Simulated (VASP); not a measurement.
## Input and output of a VASP r²SCAN single-point calculation on Mg₂Ge (strained antifluorite)

INCAR

```
SIGMA = 0.02
NSW = 0
LWAVE = .FALSE.
ISIF = 2
NBANDS = 16
ALGO = Normal
IBRION = -1
LREAL = .FALSE.
PREC = Accurate
LCHARG = .TRUE.
METAGGA = R2SCAN
EDIFF = 1E-7
ENCUT = 520
LASPH = .TRUE.
LELF = .TRUE.
NELM = 120
ISMEAR = -1
```

KPOINTS

```
KPOINTS created by Atomic Simulation Environment
0
Gamma
8 8 8
0 0 0
```

KPOINTS_OPT

```
special points
6
Reciprocal
0.0000000000 0.0000000000 0.0000000000 1
0.5000000000 0.0000000000 0.5000000000 1
0.6250000000 0.2500000000 0.6250000000 1
0.3750000000 0.3750000000 0.7500000000 1
0.5000000000 0.5000000000 0.5000000000 1
0.5000000000 0.2500000000 0.7500000000 1
```

POSCAR

```
Ge Mg
 1.0000000000000000
     0.0000000000000000    3.0510025353999999    3.0510025353999999
     3.0510025353999999    0.0000000000000000    3.0510025353999999
     3.0510025353999999    3.0510025353999999    0.0000000000000000
 Ge  Mg
   1   2
Cartesian
  0.0000000000000000  0.0000000000000000  0.0000000000000000
  1.5255012676999999  1.5255012676999999  1.5255012676999999
  4.5765038030999996  4.5765038030999996  4.5765038030999996
```

VASP ran with the recommended PBE PAW datasets (18 valence electrons in the cell).

Command

```
mpirun -np 1 vasp_std
```

OSZICAR

```
N       E                     dE             d eps       ncg     rms          rms(c)
DAV:   1     0.787160698796E+02    0.78716E+02   -0.90256E+03   960   0.206E+03
DAV:   2    -0.126608521401E+02   -0.91377E+02   -0.87590E+02  1032   0.463E+02
DAV:   3    -0.244693802892E+02   -0.11809E+02   -0.11772E+02  1160   0.935E+01
DAV:   4    -0.247971091818E+02   -0.32773E+00   -0.32770E+00  1112   0.160E+01
DAV:   5    -0.248039507075E+02   -0.68415E-02   -0.68413E-02  1208   0.259E+00    0.375E+00
DAV:   6    -0.230660839155E+02    0.17379E+01   -0.62692E-01  1056   0.555E+00    0.196E+00
DAV:   7    -0.230364660233E+02    0.29618E-01   -0.32042E-01  1144   0.283E+00    0.643E-01
DAV:   8    -0.230428657734E+02   -0.63998E-02   -0.45734E-02  1192   0.349E+00    0.222E-01
DAV:   9    -0.230417346184E+02    0.11312E-02   -0.11897E-03  1192   0.573E-01    0.109E-01
DAV:  10    -0.230413587652E+02    0.37585E-03   -0.14583E-03  1272   0.662E-01    0.233E-02
DAV:  11    -0.230413533161E+02    0.54491E-05   -0.41260E-05  1216   0.899E-02    0.535E-03
DAV:  12    -0.230413538956E+02   -0.57953E-06   -0.23438E-06  1136   0.144E-02    0.142E-03
DAV:  13    -0.230413537377E+02    0.15794E-06   -0.13049E-07   808   0.563E-03    0.876E-04
DAV:  14    -0.230413538115E+02   -0.73839E-07   -0.30439E-08   672   0.234E-03
   1 F= -.23041354E+02 E0= -.23041353E+02  d E =-.141343E-05
       N       E                     dE             ncg
DAV:   1     0.364690276581E+03   -0.35220E+04      216
DAV:   2    -0.147352396399E+03   -0.51204E+03      224
DAV:   3    -0.214241451661E+03   -0.66889E+02      232
DAV:   4    -0.215915057965E+03   -0.16736E+01      264
DAV:   5    -0.215953051179E+03   -0.37993E-01      224
DAV:   6    -0.215954572484E+03   -0.15213E-02      264
DAV:   7    -0.215954654396E+03   -0.81912E-04      256
DAV:   8    -0.215954656515E+03   -0.21196E-05      264
DAV:   9    -0.215954656636E+03   -0.12093E-06      216
DAV:  10    -0.215954656641E+03   -0.53765E-08      208
```

From OUTCAR

```
k-points           NKPTS =     29   k-points in BZ     NKDIM =     29   number of bands    NBANDS=     16

   NELECT =      18.0000    total number of electrons

   dimension x,y,z NGX =    32 NGY =   32 NGZ =   32
   dimension x,y,z NGXF=    64 NGYF=   64 NGZF=   64

  energy-cutoff  :      520.00
  volume of cell :       56.80
      direct lattice vectors                 reciprocal lattice vectors
     0.000000000  3.051002535  3.051002535    -0.163880559  0.163880559  0.163880559
     3.051002535  0.000000000  3.051002535     0.163880559 -0.163880559  0.163880559
     3.051002535  3.051002535  0.000000000     0.163880559  0.163880559 -0.163880559

 k-points in reciprocal lattice and weights: KPOINTS created by Atomic Simulation Env
   0.00000000  0.00000000  0.00000000       0.002
   0.12500000  0.00000000  0.00000000       0.016
   0.25000000  0.00000000  0.00000000       0.016
   0.37500000  0.00000000  0.00000000       0.016
   0.50000000  0.00000000  0.00000000       0.008
   0.12500000  0.12500000  0.00000000       0.012
   0.25000000  0.12500000  0.00000000       0.047
   0.37500000  0.12500000  0.00000000       0.047
   ...

 E-fermi :   4.4176

 k-point     1 :       0.0000    0.0000    0.0000
  band No.  band energies     occupation
      1     -19.8846      2.00000
      2     -19.8846      2.00000
      3     -19.8846      2.00000
      4     -19.8574      2.00000
      5     -19.8574      2.00000
      6      -6.5151      2.00000
      7       4.2572      1.99934
      8       4.2573      1.99934
      9       4.2573      1.99934
     10       6.7122      0.00000
     11       7.7524      0.00000
     12       7.7524      0.00000
     13       7.7524      0.00000
     14      11.0170      0.00000
     15      11.0170      0.00000
     16      12.6913      0.00000

 k-point     2 :       0.1250    0.0000    0.0000
  band No.  band energies     occupation
      1     -19.8845      2.00000
      2     -19.8843      2.00000
      3     -19.8842      2.00000
      4     -19.8573      2.00000
      5     -19.8573      2.00000
      6      -6.3587      2.00000
      7       2.9462      2.00000
      8       4.0887      2.00000
      9       4.0888      2.00000
     10       7.0633      0.00000
     11       8.0623      0.00000
     12       8.0623      0.00000
     13       8.5663      0.00000
     14      10.2646      0.00000
     15      10.2646      0.00000
     16      12.2295      0.00000

 k-point     3 :       0.2500    0.0000    0.0000
  band No.  band energies     occupation
      1     -19.8844      2.00000
      2     -19.8835      2.00000
      3     -19.8835      2.00000
      4     -19.8572      2.00000
      5     -19.8572      2.00000
      6      -5.9170      2.00000
      7       1.0543      2.00000
      8       3.7738      2.00000
      9       3.7739      2.00000
     10       6.7744      0.00000
     11       8.1625      0.00000
     12       8.1625      0.00000
     13      10.2671      0.00000
     14      10.3373      0.00000
     15      10.3373      0.00000
     16      11.7770      0.00000

 k-point     4 :       0.3750    0.0000    0.0000
  band No.  band energies     occupation
      1     -19.8842      2.00000
      2     -19.8827      2.00000
      3     -19.8827      2.00000
      4     -19.8570      2.00000
      5     -19.8570      2.00000
      6      -5.3194      2.00000
      7      -0.4885      2.00000
      8       3.5347      2.00000
      9       3.5348      2.00000
     10       6.5063      0.00000
     11       7.7215      0.00000
     12       7.7215      0.00000
     13      10.2898      0.00000
     14      11.8649      0.00000
     15      11.8649      0.00000
     16      13.3503      0.00000

 k-point     5 :       0.5000    0.0000    0.0000
  band No.  band energies     occupation
      1     -19.8841      2.00000
      2     -19.8824      2.00000
      3     -19.8824      2.00000
      4     -19.8569      2.00000
      5     -19.8569      2.00000
      6      -4.9772      2.00000
      7      -1.1537      2.00000
      8       3.4501      2.00000
      9       3.4501      2.00000
     10       6.4112      0.00000
     11       7.5257      0.00000
     12       7.5257      0.00000
     13      10.1064      0.00000
     14      13.7753      0.00000
     15      13.7753      0.00000
     16      14.3034      0.00000

 k-point     6 :       0.1250    0.1250    0.0000
  band No.  band energies     occupation
      1     -19.8849      2.00000
      2     -19.8840      2.00000
      3     -19.8839      2.00000
      4     -19.8576      2.00000
      5     -19.8570      2.00000
      6      -6.3063      2.00000
      7       3.1308      2.00000
      8       3.6913      2.00000
      9       3.6914      2.00000
     10       7.2648      0.00000
     11       7.7614      0.00000
     12       8.6527      0.00000
     13       8.6527      0.00000
     14       9.3908      0.00000
     15      11.2680      0.00000
     16      13.0770      0.00000

 k-point     7 :       0.2500    0.1250    0.0000
  band No.  band energies     occupation
      1     -19.8850      2.00000
      2     -19.8833      2.00000
      3     -19.8832      2.00000
      4     -19.8577      2.00000
      5     -19.8568      2.00000
      6      -5.9579      2.00000
      7       1.6353      2.00000
      8       3.2945      2.00000
      9       3.4055      2.00000
     10       7.1103      0.00000
     11       7.8785      0.00000
     12       8.4508      0.00000
     13       9.1547      0.00000
     14      10.8019      0.00000
     15      11.2918      0.00000
     16      12.6694      0.00000

 k-point     8 :       0.3750    0.1250    0.0000
  band No.  band energies     occupation
      1     -19.8846      2.00000
      2     -19.8828      2.00000
      3     -19.8824      2.00000
      4     -19.8576      2.00000
      5     -19.8566      2.00000
      6      -5.3988      2.00000
      7       0.0510      2.00000
      8       2.9504      2.00000
      9       3.0900      2.00000
     10       6.7348      0.00000
     11       8.0250      0.00000
     12       8.7081      0.00000
     13       9.1381      0.00000
     14      11.6921      0.00000
     15      12.5634      0.00000
     16      13.4454      0.00000

 k-point     9 :       0.5000    0.1250    0.0000
  band No.  band energies     occupation
      1     -19.8840      2.00000
      2     -19.8826      2.00000
      3     -19.8821      2.00000
      4     -19.8573      2.00000
      5     -19.8567      2.00000
      6      -4.9199      2.00000
      7      -0.9254      2.00000
      8       2.5607      2.00000
      9       3.1292      2.00000
     10       6.6369      0.00000
     11       7.7960      0.00000
     12       8.2081      0.00000
     13      10.6720      0.00000
     14      11.8501      0.00000
     15      13.6365      0.00000
     16      14.6075      0.00000

 k-point    10 :      -0.3750    0.1250    0.0000
  band No.  band energies     occupation
      1     -19.8839      2.00000
      2     -19.8827      2.00000
      3     -19.8824      2.00000
      4     -19.8570      2.00000
      5     -19.8570      2.00000
      6      -5.0398      2.00000
      7      -0.6999      2.00000
      8       2.3865      2.00000
      9       3.3939      2.00000
     10       6.8953      0.00000
     11       7.8016      0.00000
     12       8.0276      0.00000
     13      10.8950      0.00000
     14      11.4346      0.00000
     15      12.7750      0.00000
     16      13.7806      0.00000

 k-point    11 :      -0.2500    0.1250    0.0000
  band No.  band energies     occupation
      1     -19.8842      2.00000
      2     -19.8831      2.00000
      3     -19.8829      2.00000
      4     -19.8574      2.00000
      5     -19.8569      2.00000
      6      -5.6007      2.00000
      7       0.5425      2.00000
      8       2.5073      2.00000
      9       3.7983      2.00000
     10       7.3381      0.00000
     11       8.1483      0.00000
     12       8.2125      0.00000
     13       9.6817      0.00000
     14       9.7945      0.00000
     15      12.5074      0.00000
     16      13.3218      0.00000

 k-point    12 :      -0.1250    0.1250    0.0000
  band No.  band energies     occupation
      1     -19.8845      2.00000
      2     -19.8839      2.00000
      3     -19.8835      2.00000
      4     -19.8575      2.00000
      5     -19.8571      2.00000
      6      -6.1060      2.00000
      7       2.0397      2.00000
      8       3.0861      2.00000
      9       4.1353      2.00000
     10       7.5542      0.00000
     11       8.1930      0.00000
     12       8.2944      0.00000
     13       8.9706      0.00000
     14       9.2384      0.00000
     15      11.2172      0.00000
     16      13.1967      0.00000

 ...

  Total        3.1378055      3.1378055      3.1378055      0.0000000     -0.0000000      0.0000000
  in kB       88.5072616     88.5072616     88.5072616      0.0000000     -0.0000000      0.0000000
  external PRESSURE =      88.5072616 kB  Pullay stress =       0.0000000 kB

 POSITION                                       TOTAL-FORCE (eV/Angst)
 -----------------------------------------------------------------------------------
      0.00000      0.00000      0.00000         0.000000     -0.000000     -0.000000
      1.52550      1.52550      1.52550        -0.000000     -0.000000     -0.000000
      4.57650      4.57650      4.57650         0.000000      0.000000      0.000000
 -----------------------------------------------------------------------------------
    total drift:                                0.000000     -0.000000      0.000000

  FREE ENERGIE OF THE ION-ELECTRON SYSTEM (eV)
  ---------------------------------------------------
  free  energy   TOTEN  =       -23.0413538115 eV

  energy  without entropy=      -23.0413523981  energy(sigma->0) =      -23.04135310
```

| Property | Result |
| --- | --- |
| gap between bands v and c | 0.32 eV |
| least direct gap | 2.45 eV |
| pressure | 8.9 GPa |

Band v is the last that the valence electrons fill when counted band by band, and c is the next.

The run took about 36 s on one core of a shared host (Intel Xeon 6975P-C) and held 0.19 GiB at most.
